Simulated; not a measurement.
# Band structure of BiRh

```xyz
2
Lattice="0.0000 3.0531 3.0531 3.0531 0.0000 3.0531 3.0531 3.0531 0.0000" Properties=species:S:1:pos:R:3 pbc="T T T"
Rh    0.0000    0.0000    0.0000
Bi    1.5266    1.5266    1.5266
```

Atom numbers follow the list: Rh1, Bi2.

The cell was built from the zincblende type and relaxed in the same program, and has space group F-43m; it needn't be a known or the stable phase.

All numbers below come from DFT, PBE, all-electron LAPW, Dirac equation with spin-orbit coupling.

Numerical set-up: a Γ-centred 9×9×9 k mesh, Fermi–Dirac smearing of 0.05 eV, basis error target 1 meV/atom, no spin polarisation.

Points in fractions of the reciprocal vectors of this cell: Γ (0, 0, 0), X (-0.5, -0.5, 0), U (-0.375, -0.375, 0.25), K (-0.375, 0, 0.375), L (0, 0, 0.5), W (-0.5, -0.25, 0.25). The path joins them by straight lines in the order Γ–X–U–K–Γ–L–W–X; legs that retrace an earlier one aren't tabulated. Energies are in eV from the Fermi level.

Problem. Is there a gap?

Solution. none: bands cross the Fermi level, a metal.

Problem. List the levels between -8 and 6 eV at the symmetry points.

Solution. 
Γ: -3.68 (×2), -2.98 (×4), -1.56 (×4), 2.98 (×2), 3.12 (×2), 4.98 (×4)
X: -4.35 (×2), -2.54 (×2), -1.98 (×2), -1.65 (×2), -1.41 (×2), -0.80 (×2), -0.24 (×2), 0.37 (×2), 4.54 (×2), 5.48 (×2)
U: -4.03, -3.99, -2.87, -2.63, -2.22, -2.15, -1.96, -1.79, -1.63, -1.46, -1.02, -0.98, -0.35, -0.18, 0.86, 0.88, 5.13, 5.16
K: -4.03, -3.99, -2.87, -2.63, -2.22, -2.15, -1.96, -1.79, -1.63, -1.46, -1.02, -0.98, -0.35, -0.18, 0.86, 0.88, 5.13, 5.16
L: -4.07 (×2), -2.89 (×2), -2.79 (×2), -1.67 (×2), -1.44 (×2), -1.18 (×2), 1.86 (×2), 2.93 (×2), 4.43 (×2)
W: -3.91, -3.74, -3.25, -2.76, -2.27, -2.22, -1.66, -1.47, -1.28, -1.26, -1.17, -0.94, -0.84, -0.77, 0.38, 0.58

Cost: the run behind this (2 atoms in its input) needed 1.8 min on one thread of Intel Xeon 6975P-C (Granite Rapids). Command: `dft run input.yaml --threads 1 --pin off --max-ram 2048MiB --backend cpu --events-out ev --progress --plain --runs-dir out`. The host was shared, and the program was a development build.
